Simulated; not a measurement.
Crystal: CuF2.

```
Cu F
1.0
     2.93669    0.00000    0.00000
    -1.46835    2.54325    0.00000
     0.00000    0.00000    4.73749
Cu F
1 2
Direct
  0.00000 0.00000 0.00000
  0.33333 0.66667 0.25200
  0.66667 0.33333 0.74800
```

The cell comes from a database or a generator and needn't be the stable form of this composition.

Base run:

```yaml
Program: an electronic-structure code
Functional: LDA
Potentials_or_basis: built-in PAW
Cutoff: "420 eV (not typed: the program's choice for these potentials)"
k_mesh: 10 × 10 × 6
Occupations: fermi-dirac, width 0.05 eV
Spin: no spin polarisation
Hubbard_terms: Cu d U = 8 eV
```

Its results: band gap on the k mesh none (metal or under the smearing width); pressure -7.0 GPa; largest force 1.006 eV/Å.

Q: The run is repeated on the same cell with these changes: hubbard terms from Cu d U = 8 eV to Cu d U = 3 eV. What comes out?

A: Band gap on the k mesh none (metal or under the smearing width); pressure -9.0 GPa; largest force 1.333 eV/Å.

Caveats: an odd number of electrons without spin polarisation forces a metal; a magnetic or distorted state may lie lower; the run has no spin polarisation; U without spin polarisation on a metal has little footing; the PAW data sets come from PBE, with cores solved anew for the run's functional, which leaves a small shift of forces and pressure.

Timing: of two timed runs behind this (inputs of 3 atoms), the shorter needed 4.8 s of wall time and the longer 4.9 s, on 2 threads of AMD EPYC 7R43 (Zen 3). Launch command: `dft run input.yaml --threads 2 --pin off --max-ram 5632MiB --backend cpu --events-out ev --progress --plain --runs-dir out`. The hosts were shared, and the program was a development build.
